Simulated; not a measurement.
**HfI4: a trial structure relaxed**

Aim: relax a trial structure of HfI4 and see where it ends.

Computed with an electronic-structure code (DFT PBE, scalar-relativistic, plane waves, PAW, unless a step's input says otherwise).

### 1 Starting point

It takes space group Pm-3m (No. 221, cubic). The conventional cell has a = 6.419 Å, b = 6.419 Å, c = 6.419 Å, α = 90.00°, β = 90.00°, γ = 90.00°. Around I (site symmetry 4/mmm) lie 2 I at 3.21 Å. I (site symmetry m-3m) is surrounded by 6 I at 3.21 Å.

Structure file:

```xyz
5
Lattice="6.4187 0.0000 0.0000 0.0000 6.4187 0.0000 0.0000 0.0000 6.4187" Properties=species:S:1:pos:R:3 pbc="T T T"
Hf    3.2094    3.2094    3.2094
I     3.2094    0.0000    0.0000
I     0.0000    3.2094    0.0000
I     0.0000    0.0000    3.2094
I     0.0000    0.0000    0.0000
```

The cell is invented: random cell by space group and Wyckoff sites (Pm-3m, No. 221). Its size is a rough estimate.

### 2 The guess as it stands, on a coarse mesh

Contents of input.yaml:

```yaml
crystal:
  lattice:
    - [6.41872618, 0.0, 0.0]
    - [0.0, 6.41872618, 0.0]
    - [0.0, 0.0, 6.41872618]
  atoms:
    - { symbol: Hf, position: [0.5, 0.5, 0.5] }
    - { symbol: I, position: [0.5, 0.0, 0.0] }
    - { symbol: I, position: [0.0, 0.5, 0.0] }
    - { symbol: I, position: [0.0, 0.0, 0.5] }
    - { symbol: I, position: [0.0, 0.0, 0.0] }
basis:
  ecutwfc: 420
kpoints:
  mp_grid: { grid: [4, 4, 4] }
hamiltonian:
  xc: pbe
scf:
  occupations: { method: gaussian, width: 0.1 }
  lower_state_search: "off"
output:
  forces: true
  stress: true
  eigenvalues: true
```

On the command line:

```console
$ dft run input.yaml --threads 1 --pin off --max-ram 2048MiB --backend cpu --events-out ev --progress --plain --runs-dir out
```

Further runs follow: rough relaxation on the coarse mesh; relaxation on the finer mesh.

Before running it: what results should come out? Wanted: conventional cell; volume; energy over the elements; gap on the mesh.

**Answer**, as computed:

| quantity | value |
| --- | --- |
| symmetry at the end (tolerance 0.05 Å) | space group Pm-3m (No. 221) |
| conventional cell | a = 6.195 Å, b = 6.195 Å, c = 6.195 Å, α = 90.00°, β = 90.00°, γ = 90.00° |
| volume | 47.56 Å³/atom |
| energy over the elements | +1.06 eV/atom |
| gap on the mesh | none (metal) |

**Reading.** The space group Pm-3m (No. 221) is kept, and the volume per atom shrinks by 10.1 % from the first guess. The formation energy is positive, so the separate elements lie lower. No finished test with a distortion of lower symmetry is shown, so the end may be a saddle point. Spin-orbit coupling is left out for Hf, I.

Wall-clock times with 5 atoms in the input, where recorded: PBE single point, 32 s; PBE cell relaxation (2 runs), 1.8 to 3 min each. They ran on one thread of AMD EPYC 7571. The times give a sense of scale, and aren't a controlled comparison. The hosts were shared, and the program was a development build.
